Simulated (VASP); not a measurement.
# Sb2Pt (Pa-3) in VASP: a series of runs

Sb2Pt is run at these levels: PBE; tasks: single point, relaxation of cell and atoms.

Program: VASP 6.6.1. These are calculated values, not measurements. Logs are shortened: lines on timing, memory, paths and dates and some standing lists are left out, and cuts for length are marked.

**Experimental background.**

A printed reference work, data compilation reports, for a bulk crystal of Sb2Pt: band gap 0.11 eV.

The results are compared with them further down.

## 1. The cell of the first run

The structure is cubic, space group Pa-3 (No. 205). The conventional cell has a = 6.557 Å, b = 6.557 Å, c = 6.557 Å, α = 90.00°, β = 90.00°, γ = 90.00°. Within 3.6 Å of Pt (site symmetry -3) lie 6 Sb at 2.72 Å. Sb (site symmetry 3) has 3 Pt at 2.72 Å and 7 Sb at 2.84 to 3.66 Å within 3.7 Å.

## 2. Single point, PBE

The input, INCAR:

```
SYSTEM = Sb2Pt
ALGO = Normal ; EDIFF = 1E-6
ENCUT = 520 ; GGA = PE
ISIF = 2 ; ISMEAR = -1
LASPH = .TRUE. ; LCHARG = .FALSE.
LREAL = .FALSE. ; LWAVE = .FALSE.
NBANDS = 52 ; NELM = 100
PREC = Accurate ; SIGMA = 0.05
```

The input, KPOINTS:

```
k-points
0
G
  4 4 4
  0 0 0
```

The input, POSCAR:

```
Sb2Pt
1.0
    6.5565917835      0.0000000000      0.0000000000
    0.0000000000      6.5565917835      0.0000000000
    0.0000000000      0.0000000000      6.5565917835
Pt Sb
4 8
Direct
    0.0000000000      0.5000000000      0.5000000000
    0.5000000000      0.5000000000      0.0000000000
    0.5000000000      0.0000000000      0.5000000000
    0.0000000000      0.0000000000      0.0000000000
    0.3749055607      0.1250944393      0.8749055607
    0.1250944393      0.8749055607      0.3749055607
    0.8749055607      0.3749055607      0.1250944393
    0.6250944393      0.6250944393      0.6250944393
    0.6250944393      0.8749055607      0.1250944393
    0.8749055607      0.1250944393      0.6250944393
    0.1250944393      0.6250944393      0.8749055607
    0.3749055607      0.3749055607      0.3749055607
```

Potentials or basis: VASP PAW PBE potentials, release 64 (Pt, Sb).

On the command line:

```console
$ cat potpaw_PBE.64/Pt/POTCAR potpaw_PBE.64/Sb/POTCAR > POTCAR
$ mpirun -np 1 vasp_std > vasp.out
```

OUTCAR:

```text
SYSTEM = Sb2Pt
   EDIFF = 1E-6
   ENCUT = 520
   GGA = PE
   ISIF = 2
   ISMEAR = -1
   LASPH = .TRUE.
   LREAL = .FALSE.
   NELM = 100
   PREC = Accurate

 ion  position               nearest neighbor table
   1  0.000  0.500  0.500-   6 2.72   7 2.72   8 2.72  10 2.72  11 2.72  12 2.72
   2  0.500  0.500  0.000-   5 2.72   7 2.72   8 2.72   9 2.72  11 2.72  12 2.72
   3  0.500  0.000  0.500-   5 2.72   6 2.72   8 2.72   9 2.72  10 2.72  12 2.72
   4  0.000  0.000  0.000-   5 2.72   6 2.72   7 2.72   9 2.72  10 2.72  11 2.72
   5  0.375  0.125  0.875-   2 2.72   3 2.72   4 2.72   9 2.84  10 3.66  11 3.66  12 3.66  12 3.66
                            11 3.66  10 3.66
   6  0.125  0.875  0.375-   1 2.72   3 2.72   4 2.72  10 2.84   9 3.66  11 3.66  12 3.66  11 3.66
                            12 3.66   9 3.66
   7  0.875  0.375  0.125-   1 2.72   2 2.72   4 2.72  11 2.84  10 3.66   9 3.66  12 3.66  10 3.66
                             9 3.66  12 3.66
   8  0.625  0.625  0.625-   1 2.72   2 2.72   3 2.72  12 2.84  10 3.66  11 3.66   9 3.66   9 3.66
                            10 3.66  11 3.66
   9  0.625  0.875  0.125-   2 2.72   3 2.72   4 2.72   5 2.84   6 3.66   7 3.66   8 3.66   8 3.66
                             7 3.66   6 3.66
  10  0.875  0.125  0.625-   1 2.72   3 2.72   4 2.72   6 2.84   5 3.66   7 3.66   8 3.66   7 3.66
                             8 3.66   5 3.66
  11  0.125  0.625  0.875-   1 2.72   2 2.72   4 2.72   7 2.84   6 3.66   5 3.66   8 3.66   6 3.66
                             5 3.66   8 3.66
  12  0.375  0.375  0.375-   1 2.72   2 2.72   3 2.72   8 2.84   6 3.66   7 3.66   5 3.66   5 3.66
                             6 3.66   7 3.66

  LATTYP: Found a simple cubic cell.
 ALAT       =     6.5565917835

  Lattice vectors:

 A1 = (   6.5565917835,   0.0000000000,   0.0000000000)
 A2 = (   0.0000000000,   6.5565917835,   0.0000000000)
 A3 = (   0.0000000000,   0.0000000000,   6.5565917835)

Analysis of symmetry for initial positions (statically):
=====================================================================
 Subroutine PRICEL returns:
 Original cell was already a primitive cell.

 Routine SETGRP: Setting up the symmetry group for a
 simple cubic supercell.

 Subroutine GETGRP returns: Found 24 space group operations
 (whereof  6 operations were pure point group operations)
 out of a pool of 48 trial point group operations.

The static configuration has the point symmetry S_6 .
 The point group associated with its full space group is T_h .

Analysis of symmetry for dynamics (positions and initial velocities):
=====================================================================
 Subroutine PRICEL returns:
 Original cell was already a primitive cell.

 Routine SETGRP: Setting up the symmetry group for a
 simple cubic supercell.

 Subroutine GETGRP returns: Found 24 space group operations
 (whereof  6 operations were pure point group operations)
 out of a pool of 48 trial point group operations.

The dynamic configuration has the point symmetry S_6 .
 The point group associated with its full space group is T_h .

 Subroutine INISYM returns: Found 24 space group operations
 (whereof  6 operations are pure point group operations),
 and found     1 'primitive' translations

----------------------------------------------------------------------------------------

                                     Primitive cell

  volume of cell :     281.8606

  direct lattice vectors                    reciprocal lattice vectors
     6.556591784  0.000000000  0.000000000     0.152518265  0.000000000  0.000000000
     0.000000000  6.556591784  0.000000000     0.000000000  0.152518265  0.000000000
     0.000000000  0.000000000  6.556591784     0.000000000  0.000000000  0.152518265

  length of vectors
     6.556591784  6.556591784  6.556591784     0.152518265  0.152518265  0.152518265

  position of ions in fractional coordinates (direct lattice)
     0.000000000  0.500000000  0.500000000
     0.500000000  0.500000000  0.000000000
     0.500000000  0.000000000  0.500000000
     0.000000000  0.000000000  0.000000000
     0.374905561  0.125094439  0.874905561
     0.125094439  0.874905561  0.374905561
     0.874905561  0.374905561  0.125094439
     0.625094439  0.625094439  0.625094439
     0.625094439  0.874905561  0.125094439
     0.874905561  0.125094439  0.625094439
[... 29 lines left out ...]
     0.038129566  0.000000000  0.000000000     0.250000000  0.000000000  0.000000000
     0.000000000  0.038129566  0.000000000     0.000000000  0.250000000  0.000000000
     0.000000000  0.000000000  0.038129566     0.000000000  0.000000000  0.250000000

  Length of vectors
     0.038129566  0.038129566  0.038129566

  Shift w.r.t. Gamma in fractional coordinates (k-lattice)
     0.000000000  0.000000000  0.000000000

 Subroutine IBZKPT returns following result:
 ===========================================

 Found     11 irreducible k-points:

 Following reciprocal coordinates:
            Coordinates               Weight
  0.000000  0.000000  0.000000      1.000000
  0.250000  0.000000  0.000000      6.000000
  0.500000  0.000000  0.000000      3.000000
  0.250000  0.250000  0.000000     12.000000
  0.500000  0.250000  0.000000      6.000000
 -0.250000  0.500000  0.000000      6.000000
  0.500000  0.500000  0.000000      3.000000
  0.250000  0.250000  0.250000      8.000000
  0.500000  0.250000  0.250000     12.000000
  0.500000  0.500000  0.250000      6.000000
  0.500000  0.500000  0.500000      1.000000
   k-points           NKPTS =     11   k-points in BZ     NKDIM =     11   number of bands    NBANDS=     52
   number of dos      NEDOS =    301   number of ions     NIONS =     12
   total plane-waves  NPLWV = 125000
   dimension x,y,z NGX =    50 NGY =   50 NGZ =   50
   dimension x,y,z NGXF=   100 NGYF=  100 NGZF=  100
   ions per type =               4   8
   NGX,Y,Z   is equivalent  to a cutoff of  12.68, 12.68, 12.68 a.u.
   NGXF,Y,Z  is equivalent  to a cutoff of  25.36, 25.36, 25.36 a.u.
 SYSTEM =  Sb2Pt
   PREC   = accura    normal or accurate (medium, high low for compatibility)
   ISTART =      0    job   : 0-new  1-cont  2-samecut
   ICHARG =      2    charge: 1-file 2-atom 10-const
   ISPIN  =      1    spin polarized calculation?
   LNONCOLLINEAR =      F non collinear calculations
   LSORBIT =      F    spin-orbit coupling
   LASPH  =      T    aspherical Exc in radial PAW
   ENCUT  =  520.0 eV  38.22 Ry    6.18 a.u.  12.19 12.19 12.19*2*pi/ulx,y,z
   NELM   =    100;   NELMIN=  2; NELMDL= -5     # of ELM steps
   EDIFF  = 0.1E-05   stopping-criterion for ELM
   LREAL  =      F    real-space projection
   EDIFFG = 0.1E-04   stopping-criterion for IOM
   NSW    =      0    number of steps for IOM
   IBRION =     -1    ionic relax: 0-MD 1-quasi-New 2-CG
   NFREE  =      0    steps in history (QN), initial steepest desc. (CG)
   ISIF   =      2    stress and relaxation
   ISYM   =      2    0-nonsym 1-usesym 2-fastsym
   POTIM  = 0.5000    time-step for ionic-motion
   TEBEG  =    0.0;   TEEND  =   0.0 temperature during run
   PSTRESS=    0.0 pullay stress
   NELECT =      80.0000    total number of electrons
   NUPDOWN=      -1.0000    fix difference up-down
   EMIN   =  10.00;   EMAX   =-10.00  energy-range for DOS
   EFERMI =   0.00;   METHOD = LEGACY
   ISMEAR =    -1;   SIGMA  =   0.05  broadening in eV -4-tet -1-fermi 0-gaus
   EFERMI_NEDOS =   21; number of points for ismear=-14 and -15
   IALGO  =     38    algorithm
   IMIX   =      4    mixing-type and parameters
     AMIX     =   0.40;   BMIX     =  1.00
     AMIX_MAG =   1.60;   BMIX_MAG =  1.00
  volume/ion in A,a.u.               =      23.49       158.51
  Fermi-wavevector in a.u.,A,eV,Ry     =   1.075871  2.033101 15.748708  1.157497
  Thomas-Fermi vector in A             =   2.211739
   LORBIT       =      0    0 simple, 1 ext, 2 COOP (PROOUT), +10 PAW based schemes
   GGA     = PE    functional components
   LHFCALC =     F    Hartree Fock is set to
   AEXX    =    0.0000 exact exchange contribution
   IVDW    =     0    specifies the selected vdW correction
   LEPSILON=     F    determine dielectric tensor
   LRPA    =     F    only Hartree local field effects (RPA)
 non-spin polarized calculation
  energy-cutoff  :      520.00
  volume of cell :      281.86
 maximum number of plane-waves:      7660
 NGX is ok and might be reduce to    50

 number of electron      80.0000000 magnetization

 Free energy of the ion-electron system (eV)
  ---------------------------------------------------
  ext. energy  EPLUGINS =         0.00000000
  ---------------------------------------------------
  free energy    TOTEN  =       -63.28206838 eV

  energy without entropy =      -63.26514929  energy(sigma->0) =      -63.27360883

 E-fermi :   8.5980     XC(G=0): -10.7176

 val. band max:        8.5399934127   @ k =   0.0000   0.0000   0.0000
 cond. band min:       8.6677668333   @ k =   0.2500   0.0000   0.0000
 fundamental gap:      0.1277734206
 Fermi energy:         8.5979712341

 k-point     1 :       0.0000    0.0000    0.0000
  band No.  band energies     occupation
      1      -3.7713      2.00000
      2      -1.6380      2.00000
      3      -1.6380      2.00000
      4      -1.6380      2.00000
      5      -0.2338      2.00000
      6      -0.2338      2.00000
[... 594 lines left out ...]
     51      11.2428      0.00000
     52      11.2428      0.00000

------------------------ aborting loop because EDIFF is reached ----------------------------------------

  FORCE on cell =-STRESS in cart. coord.  units (eV):
  Direction    XX          YY          ZZ          XY          YZ          ZX
  --------------------------------------------------------------------------------------
  -------------------------------------------------------------------------------------
  Total       -0.5750778     -0.5750778     -0.5750778      0.0000000      0.0000000     -0.0000000
  in kB       -3.2689084     -3.2689084     -3.2689084      0.0000000      0.0000000     -0.0000000
  external PRESSURE =      -3.2689084 kB  Pullay stress =       0.0000000 kB

 VOLUME and BASIS-vectors are now :
 -----------------------------------------------------------------------------
  energy-cutoff  :      520.00
  volume of cell :      281.86
      direct lattice vectors                 reciprocal lattice vectors
     6.556591784  0.000000000  0.000000000     0.152518265  0.000000000  0.000000000
     0.000000000  6.556591784  0.000000000     0.000000000  0.152518265  0.000000000
     0.000000000  0.000000000  6.556591784     0.000000000  0.000000000  0.152518265

 POSITION                                       TOTAL-FORCE (eV/Angst)
 -----------------------------------------------------------------------------------
      0.00000      3.27830      3.27830         0.000000     -0.000000      0.000000
      3.27830      3.27830      0.00000         0.000000     -0.000000      0.000000
      3.27830      0.00000      3.27830         0.000000     -0.000000      0.000000
      0.00000      0.00000      0.00000         0.000000     -0.000000      0.000000
      2.45810      0.82019      5.73640        -0.015096      0.015096     -0.015096
      0.82019      5.73640      2.45810         0.015096     -0.015096     -0.015096
      5.73640      2.45810      0.82019        -0.015096     -0.015096      0.015096
      4.09849      4.09849      4.09849         0.015096      0.015096      0.015096
      4.09849      5.73640      0.82019         0.015096     -0.015096      0.015096
      5.73640      0.82019      4.09849        -0.015096      0.015096      0.015096
      0.82019      4.09849      5.73640         0.015096      0.015096     -0.015096
      2.45810      2.45810      2.45810        -0.015096     -0.015096     -0.015096
 -----------------------------------------------------------------------------------
    total drift:                                0.000000      0.000000      0.000000

  FREE ENERGIE OF THE ION-ELECTRON SYSTEM (eV)
  ---------------------------------------------------
  free  energy   TOTEN  =       -63.2820683820 eV

  energy  without entropy=      -63.2651492862  energy(sigma->0) =      -63.27360883
```

It took 1.9 min on 1 thread of AMD EPYC 9R45 (Zen 5), shared host; peak memory 0.37 GiB.

Results:

| Property | Result |
| --- | --- |
| Free energy | -63.2821 eV |
| Pressure | -0.3 GPa |
| Largest force | 0.026 eV/Å |
| Band gap on the k mesh | zero (bands 40 and 41 overlap by 0.26 eV) |

Forces on the atoms (eV/Å):
```
Pt   0.000  0.000  0.000
Pt   0.000  0.000  0.000
Pt   0.000  0.000  0.000
Pt   0.000  0.000  0.000
Sb  -0.015  0.015 -0.015
Sb   0.015 -0.015 -0.015
Sb  -0.015 -0.015  0.015
Sb   0.015  0.015  0.015
Sb   0.015 -0.015  0.015
Sb  -0.015  0.015  0.015
Sb   0.015  0.015 -0.015
Sb  -0.015 -0.015 -0.015
```

Levels at points of the mesh, in eV from the Fermi level:
```tsv
k point	band 36	band 37	band 38	band 39	band 40	band 41	band 42	band 43	band 44	band 45
(0.00, 0.00, 0.00)	-2.26	-1.74	-0.49	-0.49	-0.49	-0.06	-0.06	-0.06	0.97	3.12
(0.50, 0.00, 0.00)	-1.76	-1.38	-1.38	-0.64	-0.64	0.75	0.75	1.42	1.42	2.17
(0.50, 0.50, 0.00)	-1.74	-0.70	-0.70	-0.70	-0.70	1.61	1.61	1.61	1.61	1.77
(0.50, 0.50, 0.50)	-1.16	-0.61	-0.61	-0.61	-0.61	-0.19	-0.19	-0.19	-0.19	2.50
```

Caveat: spin-orbit coupling is left out, which moves the levels of the heavy elements.

## 3. Relaxation of cell and atoms, PBE

This run uses another cell than the first one, of 22.28 Å³/atom.

The input, INCAR:

```
SYSTEM = Sb2Pt
ALGO     = Normal         ! electronic algorithm
EDIFF    = 1E-6           ! SCF threshold, eV
EDIFFG   = -0.01          ! ionic threshold
ENCUT    = 600            ! plane-wave cutoff, eV
GGA      = PE             ! functional
IBRION   = 2              ! ionic algorithm
ISIF     = 3              ! what is computed and relaxed
ISMEAR   = -1             ! smearing method
LASPH    = .True.         ! aspherical terms in the spheres
LCHARG   = .False.        ! write CHGCAR
LREAL    = .False.        ! projectors in reciprocal space
LWAVE    = .False.        ! write WAVECAR
NELM     = 60             ! most SCF steps
NSW      = 60             ! ionic steps
PREC     = Accurate       ! precision mode
SIGMA    = 0.05           ! smearing width, eV
```

The input, KPOINTS:

```
k-points
0
Gamma
  4 4 4
  0 0 0
```

The input, POSCAR:

```
Sb2Pt
1.0
    6.4423000000      0.0000000000      0.0000000000
    0.0000000000      6.4423000000      0.0000000000
    0.0000000000      0.0000000000      6.4423000000
Pt Sb
4 8
Direct
    0.0000000000      0.5000000000      0.5000000000
    0.5000000000      0.5000000000      0.0000000000
    0.5000000000      0.0000000000      0.5000000000
    0.0000000000      0.0000000000      0.0000000000
    0.3753000000      0.1247000000      0.8753000000
    0.1247000000      0.8753000000      0.3753000000
    0.8753000000      0.3753000000      0.1247000000
    0.6247000000      0.6247000000      0.6247000000
    0.6247000000      0.8753000000      0.1247000000
    0.8753000000      0.1247000000      0.6247000000
    0.1247000000      0.6247000000      0.8753000000
    0.3753000000      0.3753000000      0.3753000000
```

Potentials or basis: VASP PAW PBE potentials, release 64 (Pt, Sb).

On the command line:

```console
$ cat potpaw_PBE.64/Pt/POTCAR potpaw_PBE.64/Sb/POTCAR > POTCAR
$ mpirun -np 1 vasp_std > vasp.out
```

It took 7.5 min on 1 thread of AMD EPYC 9R45 (Zen 5), shared host; peak memory 0.46 GiB.

Results (log left out):

| Quantity | Value |
| --- | --- |
| Free energy | -63.2818 eV |
| Relaxed volume | 23.41 Å³/atom |
| Relaxed cell | a = 6.549 Å, b = 6.549 Å, c = 6.549 Å, α = 90.00°, β = 90.00°, γ = 90.00° |
| Space group after relaxing (to 0.1 Å) | Pa-3 (No. 205) |
| Energy gained by relaxing | 20.4 meV/atom |
| Ionic steps | 6 |
| Pressure after relaxing | 0.0 GPa |
| Band gap on the k mesh | zero (bands 40 and 41 overlap by 0.25 eV) |

Step by step:
| step | energy change (eV) | largest force (eV/Å) | pressure (GPa) | volume (Å³) |
| --- | --- | --- | --- | --- |
| 1 | 0.0000 | 0.1573 | 5.97 | 267.38 |
| 2 | 0.1566 | 0.0753 | -6.06 | 300.79 |
| 3 | -0.2447 | 0.0426 | -0.09 | 281.28 |
| 4 | -0.2448 | 0.0446 | 0.02 | 281.00 |
| 5 | -0.2453 | 0.0189 | 0.02 | 280.95 |
| 6 | -0.2454 | 0.0007 | 0.03 | 280.92 |

Final structure:
```xyz
12
Lattice="6.5493 0.0000 0.0000 0.0000 6.5493 0.0000 0.0000 0.0000 6.5493" Properties=species:S:1:pos:R:3 pbc="T T T"
Pt    0.0000    3.2746    3.2746
Pt    3.2746    3.2746    0.0000
Pt    3.2746    0.0000    3.2746
Pt    0.0000    0.0000    0.0000
Sb    2.4541    0.8205    5.7288
Sb    0.8205    5.7288    2.4541
Sb    5.7288    2.4541    0.8205
Sb    4.0951    4.0951    4.0951
Sb    4.0951    5.7288    0.8205
Sb    5.7288    0.8205    4.0951
Sb    0.8205    4.0951    5.7288
Sb    2.4541    2.4541    2.4541
```

Levels at points of the mesh, in eV from the Fermi level:
| k point | band 36 | band 37 | band 38 | band 39 | band 40 | band 41 | band 42 | band 43 | band 44 | band 45 |
| --- | --- | --- | --- | --- | --- | --- | --- | --- | --- | --- |
| (0.00, 0.00, 0.00) | -2.26 | -1.73 | -0.49 | -0.49 | -0.49 | -0.06 | -0.06 | -0.06 | 0.95 | 3.12 |
| (0.50, 0.00, 0.00) | -1.76 | -1.38 | -1.38 | -0.64 | -0.64 | 0.75 | 0.75 | 1.43 | 1.43 | 2.18 |
| (0.50, 0.50, 0.00) | -1.74 | -0.70 | -0.70 | -0.70 | -0.70 | 1.62 | 1.62 | 1.62 | 1.62 | 1.77 |
| (0.50, 0.50, 0.50) | -1.17 | -0.62 | -0.62 | -0.62 | -0.62 | -0.18 | -0.18 | -0.18 | -0.18 | 2.51 |

Caveat: spin-orbit coupling is left out, which moves the levels of the heavy elements.

## 4. How close it comes

Step 2. Against the measured gap of Sb2Pt, 0.11 eV (a printed reference work, data compilation), the calculated 0.00 eV is off by -0.11 eV. Spin-orbit coupling on Pt, Sb is left out. The value is that of PBE on a finite k mesh, which can miss the band edges, without temperature or zero-point motion. Semilocal functionals fall short of measured gaps as a rule.

The gap in the log of VASP goes by the Fermi energy; the results here count the filled bands.